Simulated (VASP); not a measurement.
# Sb: energy and pressure at two fixed cells

Sb, R-3m (no. 166), 2 atoms in the cell. SCAN; PAW potentials Sb (PBE set).

The cell is changed on purpose: last atom moved by 0.05 Å along a1+a2+a3.

Second cell: the displaced cell, volume scaled by 1.03.

## Input

INCAR:
```
  PREC = Accurate
  ENCUT = 900
  EDIFF = 1E-8
  ISMEAR = 0
  SIGMA = 0.02
  LREAL = False
  LASPH = True
  GGA_COMPAT = False
  ALGO = Normal
  NELM = 150
  ISIF = 2
  LWAVE = False
  LCHARG = False
  METAGGA = SCAN
  LMIXTAU = True
  NBANDS = 12
  KPAR = 4
  ADDGRID = True
  LMAXTAU = 8
```

KPOINTS:
```
Automatic mesh
0
Gamma
  10 10 10
  0 0 0
```

POSCAR.step1:
```
Sb
1.0
    2.1755301001      1.2560428889      3.7952103408
   -2.1755301001      1.2560428889      3.7952103408
    0.0000000000     -2.5120857778      3.7952103408
Sb
2
Direct
    0.7665100000      0.7665100000      0.7665100000
    0.2379249800      0.2379249800      0.2379249800
```

POSCAR.step2:
```
Sb
1.0
    2.1542000000      1.2437279499      3.7580000000
   -2.1542000000      1.2437279499      3.7580000000
    0.0000000000     -2.4874558998      3.7580000000
Sb
2
Direct
    0.7665100000      0.7665100000      0.7665100000
    0.2379249800      0.2379249800      0.2379249800
```

Commands (each step's output is kept before the next begins):
```
cat potpaw_PBE.64/Sb/POTCAR > POTCAR
cp POSCAR.step1 POSCAR
mpirun -np 4 vasp_std > vasp.out
rm WAVECAR CHG
cp POSCAR.step2 POSCAR
mpirun -np 4 vasp_std > vasp.out
```

## Result

- Energy of the cell in POSCAR.step1 less that of the cell in POSCAR.step2 (eV/atom): 0.0038
- Pressure on the cell in POSCAR.step2 (GPa): 0.2
- Gap of the cell in POSCAR.step2 on the mesh (eV): 0.00

POSCAR.step1 is the displaced cell, volume scaled by 1.03; POSCAR.step2 is the given cell with its last atom moved by 0.05 A along a1+a2+a3, and the other values belong to it.

Limits: A zero gap at this level doesn't show that the crystal is a metal; one atom is displaced by 0.05 Å on purpose; pressure, forces and gap belong to that cell (POSCAR.step2), and the energy difference is that of POSCAR.step1 less this one.

VASP 6.6.1 took 849 s on 4 cores (Intel Xeon Platinum 8259CL @ 2.50GHz (Skylake/Cascade Lake)), a shared host.
